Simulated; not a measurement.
## Structures of ReF3: which is lowest?

Plane-wave DFT with scalar-relativistic PAW potentials, cutoff 420 eV, Γ-centred meshes chosen by cell and gap, Gaussian smearing with energies taken to zero width. Every cell was relaxed (cell and atoms) in a run of its own, within the symmetry of its start. Functional: PBE.

Relaxed structures (starts from databases or built by putting these elements on another compound's sites):
A. Fm-3m, 4 atoms in the computed cell, a = 5.521 Å; sites (symmetry × multiplicity) Re m-3m × 4, F -43m × 8 + m-3m × 4; start: built
B. P6/mmm, 4 atoms in the computed cell, a = 3.938 Å, c = 4.053 Å; sites (symmetry × multiplicity) Re 6/mmm × 1, F -6m2 × 2 + 6/mmm × 1; start: built

Question: Rank them by energy. Could pressure change the order?

Answer:
| structure | group | E − E(lowest) (meV/atom) | V (Å³/atom) | gap on mesh (eV) |
| --- | --- | --- | --- | --- |
| B | P6/mmm | 0.0 | 13.61 | 0.00 |
| A | Fm-3m | 540 | 10.52 | 0.00 |

B is lowest, 540 meV/atom under A. A is denser by 3.09 Å³/atom, so pressure favours it: ΔE/ΔV, with ΔE in eV and 1 eV/Å³ = 160.2 GPa, gives about 28 GPa for equal enthalpy if both cells were rigid; at such pressures compression changes ΔV much, so this is a scale only. Other structures may lie lower than all of these, and vibrations aren't counted.

Spin-orbit coupling is left out, which matters for the bands of heavy elements. Magnetic cells started from one order each; another order can shift an energy by tens of meV per atom.

Cost: of two timed runs behind this (PBE cell relaxation; inputs of 4 atoms), the shorter took 25 s of wall time and the longer 3.2 min, on one thread of Intel Xeon Platinum 8375C (Ice Lake). Launch command: `dft run input.yaml --threads 1 --pin off --max-ram 2560MiB --backend cpu --events-out ev --progress --plain --runs-dir out`. The hosts were shared, and the program was a development build.
